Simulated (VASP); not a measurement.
# CoO: hyperfine terms and field gradients

Aim: the hyperfine contact terms and the field gradients at the nuclei of CoO, by functional. The start is a computed cell from the Materials Project.

Method: LDA, DFT+U (Co d 3 eV), spin-polarised from a ferromagnetic start; plane waves and PAW (Co, O), in the first sound run; inputs show where later runs differ, in VASP 6.6.1.

## 1. Set-up

Symmetry: P6_3mc, No. 186, hexagonal system. The conventional cell has a = 3.198 Å, b = 3.198 Å, c = 5.229 Å, α = 90.00°, β = 90.00°, γ = 120.00°. Nearest to Co lie 4 O at 1.93 to 1.97 Å. O has 4 Co at 1.93 to 1.97 Å nearest. Farther neighbours and most contacts between anions are not listed.

Coordinates:

```cif
data_structure
_symmetry_space_group_name_H-M 'P6_3mc'
_symmetry_Int_Tables_number 186
_cell_length_a 3.1976
_cell_length_b 3.1976
_cell_length_c 5.2287
_cell_angle_alpha 90.000
_cell_angle_beta 90.000
_cell_angle_gamma 120.000
_cell_volume 46.30
loop_
_atom_site_label
_atom_site_type_symbol
_atom_site_symmetry_multiplicity
_atom_site_Wyckoff_symbol
_atom_site_fract_x
_atom_site_fract_y
_atom_site_fract_z
_atom_site_occupancy
Co1 Co 2 b 0.66667 0.33333 0.50336 1
O1 O 2 b 0.66667 0.33333 0.87156 1
```

## 2. Local probes at LDA

Field gradients probe the charge near the nuclei, so LASPH is on and the cutoff is at least 1.4 times the default of the data sets; this run is at LDA. LHYPERFINE adds the spin density at the nuclei, with NGYROMAG = 1 for all, so that values scale to any isotope.

INCAR reads:

```
SYSTEM = CoO
PREC = Accurate
ENCUT = 560
EDIFF = 1E-07
NELM = 100
ISMEAR = -1
SIGMA = 0.05
LREAL = .FALSE.
ALGO = Normal
GGA = CA
NBANDS = 26
ISPIN = 2
MAGMOM = 2 2 0 0
LDAU = .TRUE.
LDAUTYPE = 2
LDAUL = 2 -1
LDAUU = 3 0
LDAUJ = 0 0
LDAUPRINT = 1
LASPH = .TRUE.
LMAXMIX = 4
LORBIT = 11
LWAVE = .FALSE.
LCHARG = .FALSE.
KPAR = 4
LEFG = .TRUE.
ICORELEVEL = 1
LHYPERFINE = .TRUE.
NGYROMAG = 1 1
```

POSCAR reads:

```
CoO
1.0
    3.1976457435      0.0000000000      0.0000000000
   -1.5988228718      2.7692424462      0.0000000000
    0.0000000000      0.0000000000      5.2287097100
Co O
2 2
Direct
    0.3333333333      0.6666666667      0.5033624100
    0.0000000000      0.0000000000      0.0034741400
    0.3333333333      0.6666666667      0.8715556000
    0.0000000000      0.0000000000      0.3716088500
```

KPOINTS reads:

```
Automatic mesh
0
Gamma
9 9 6
0 0 0
```

Potentials, in the order of the species: Co and O (PBE family, release 64).

Launch:

```console
> mpirun -np 4 vasp_std
```

Output:

```text
[banner, memory and clock lines left out]
running    4 mpi-ranks, on    1 nodes
 distrk:  each k-point on    1 cores,    4 groups
 distr:  one band on    1 cores,    1 groups

 POSCAR found type information on POSCAR CoO
 POSCAR found :  2 types and       4 ions
|                                                                             |
|               ----> ADVICE to this user running VASP <----                  |
|                                                                             |
|     You enforced a specific xc type in the INCAR file but a different       |
|     [... a line on the potential file left out ...]
|     I HOPE YOU KNOW WHAT YOU ARE DOING!                                     |
|                                                                             |

 LDA part: xc-table for (Slater(with rela. corr.)+CA(PZ))
 , standard interpolation
 POSCAR, INCAR and KPOINTS ok, starting setup
 FFT: planning ... GRIDC
 FFT: planning ... GRID_SOFT
 FFT: planning ... GRID
 WAVECAR not read
 entering main loop
       N       E                     dE             d eps       ncg     rms          rms(c)
DAV:   1     0.259097929688E+03    0.25910E+03   -0.14478E+04  6480   0.144E+03
DAV:   2    -0.777674201758E+00   -0.25988E+03   -0.23272E+03  6666   0.324E+02
DAV:   3    -0.296860754724E+02   -0.28908E+02   -0.27664E+02  7124   0.125E+02
DAV:   4    -0.303475025143E+02   -0.66143E+00   -0.65913E+00  7360   0.193E+01
DAV:   5    -0.303660165821E+02   -0.18514E-01   -0.18511E-01  8340   0.303E+00    0.261E+01
DAV:   6    -0.278297440896E+02    0.25363E+01   -0.40321E+01  8492   0.984E+01    0.299E+01
DAV:   7    -0.262152742550E+02    0.16145E+01   -0.81970E+00  7638   0.640E+01    0.122E+01
DAV:   8    -0.267763624608E+02   -0.56109E+00   -0.28565E+00  9002   0.118E+01    0.741E+00
DAV:   9    -0.268738186515E+02   -0.97456E-01   -0.76553E-01  9810   0.826E+00    0.145E+00
DAV:  10    -0.269698361738E+02   -0.96018E-01   -0.18129E-01  9044   0.737E+00    0.812E-01
DAV:  11    -0.269811085008E+02   -0.11272E-01   -0.48831E-02  9418   0.288E+00    0.381E-01
DAV:  12    -0.269848299401E+02   -0.37214E-02   -0.43121E-03  8302   0.105E+00    0.188E-01
DAV:  13    -0.269852319289E+02   -0.40199E-03   -0.74391E-04  8082   0.268E-01    0.115E-01
DAV:  14    -0.269856864064E+02   -0.45448E-03   -0.99263E-04  8622   0.256E-01    0.558E-02
DAV:  15    -0.269856701510E+02    0.16255E-04   -0.12327E-04  7502   0.129E-01    0.254E-02
DAV:  16    -0.269856716973E+02   -0.15463E-05   -0.23084E-05  7900   0.656E-02    0.105E-02
DAV:  17    -0.269856730950E+02   -0.13977E-05   -0.67856E-06  9060   0.398E-02    0.393E-03
DAV:  18    -0.269856733237E+02   -0.22877E-06   -0.14623E-06  8260   0.113E-02    0.274E-03
DAV:  19    -0.269856733582E+02   -0.34405E-07   -0.85904E-08  3362   0.645E-03
ion   1
     0.0000000    -0.0000000    -0.0000000    -1.1005195    -0.0000000    -0.0000000
     0.0000452    -0.0000000    -0.0000000    -1.1005195    -0.0000000    -0.0000000
     0.0000623    -0.0000000    -0.0000000    -1.1005195    -0.0000000    -0.0000000
     0.0000858    -0.0000000    -0.0000000    -1.1005194    -0.0000000    -0.0000000
     0.0001181    -0.0000000    -0.0000000    -1.1005194    -0.0000000    -0.0000000

     0.0000000    -0.0000000    -0.0000000     3.5439970    -0.0000000    -0.0000000
     0.0000452    -0.0000000    -0.0000000     3.5437642    -0.0000000    -0.0000000
     0.0000623    -0.0000000    -0.0000000     3.5436271    -0.0000000    -0.0000000
     0.0000858    -0.0000000    -0.0000000     3.5434009    -0.0000000    -0.0000000
     0.0001181    -0.0000000    -0.0000000     3.5430299    -0.0000000    -0.0000000

ion   2
     0.0000000    -0.0000000     0.0000000    -1.1258980     0.0000000    -0.0000000
     0.0000452    -0.0000000     0.0000000    -1.1258980     0.0000000    -0.0000000
     0.0000623    -0.0000000     0.0000000    -1.1258980     0.0000000    -0.0000000
     0.0000858    -0.0000000     0.0000000    -1.1258979     0.0000000    -0.0000000
     0.0001181    -0.0000000     0.0000000    -1.1258979     0.0000000    -0.0000000

     0.0000000    -0.0000000     0.0000000     3.5355630     0.0000000    -0.0000000
     0.0000452    -0.0000000     0.0000000     3.5353268     0.0000000    -0.0000000
     0.0000623    -0.0000000     0.0000000     3.5351877     0.0000000    -0.0000000
     0.0000858    -0.0000000     0.0000000     3.5349582     0.0000000    -0.0000000
     0.0001181    -0.0000000     0.0000000     3.5345819     0.0000000    -0.0000000

ion   3
     0.0000000    -0.0000000    -0.0000000    -0.6678026     0.0000000    -0.0000000
     0.0000293    -0.0000000    -0.0000000    -0.6678026     0.0000000    -0.0000000
     0.0000403    -0.0000000    -0.0000000    -0.6678026     0.0000000    -0.0000000
     0.0000555    -0.0000000    -0.0000000    -0.6678026     0.0000000    -0.0000000
     0.0000765    -0.0000000    -0.0000000    -0.6678026     0.0000000    -0.0000000

     0.0000000    -0.0000000    -0.0000000    -2.3935449     0.0000000    -0.0000000
     0.0000293    -0.0000000    -0.0000000    -2.3935442     0.0000000    -0.0000000
     0.0000403    -0.0000000    -0.0000000    -2.3935438     0.0000000    -0.0000000
     0.0000555    -0.0000000    -0.0000000    -2.3935430     0.0000000    -0.0000000
     0.0000765    -0.0000000    -0.0000000    -2.3935418     0.0000000    -0.0000000

ion   4
     0.0000000    -0.0000000     0.0000000    -0.6509189     0.0000000    -0.0000000
     0.0000293    -0.0000000     0.0000000    -0.6509189     0.0000000    -0.0000000
     0.0000403    -0.0000000     0.0000000    -0.6509189     0.0000000    -0.0000000
     0.0000555    -0.0000000     0.0000000    -0.6509189     0.0000000    -0.0000000
     0.0000765    -0.0000000     0.0000000    -0.6509188     0.0000000    -0.0000000

     0.0000000    -0.0000000     0.0000000    -2.3416705     0.0000000    -0.0000000
     0.0000293    -0.0000000     0.0000000    -2.3416699     0.0000000    -0.0000000
     0.0000403    -0.0000000     0.0000000    -2.3416694     0.0000000    -0.0000000
     0.0000555    -0.0000000     0.0000000    -2.3416687     0.0000000    -0.0000000
     0.0000765    -0.0000000     0.0000000    -2.3416675     0.0000000    -0.0000000

   1 F= -.26985673E+02 E0= -.26985653E+02  d E =-.415126E-04  mag=     5.9999
```

Run time: 2.9 min. Hardware: 4 MPI ranks of AMD EPYC 7R43, shared host; peak memory 0.84 GiB.

The logs omit lines about the potential files and the build; timing stands in the text.

(Continued in part 2 of 3.)

[Lines on the potential files, build, host, timing and source positions are cut from VASP's logs without a mark.]

[Logs are printed without paths, hosts, clocks, repeated set-up lines and the standing remarks that a program may print on its own settings, such as how far it seeks lower states.]

[Hosts, paths, dates, database ids (printed as entryN), source tags and the programs' standing remarks are cut or masked in the printed files.]
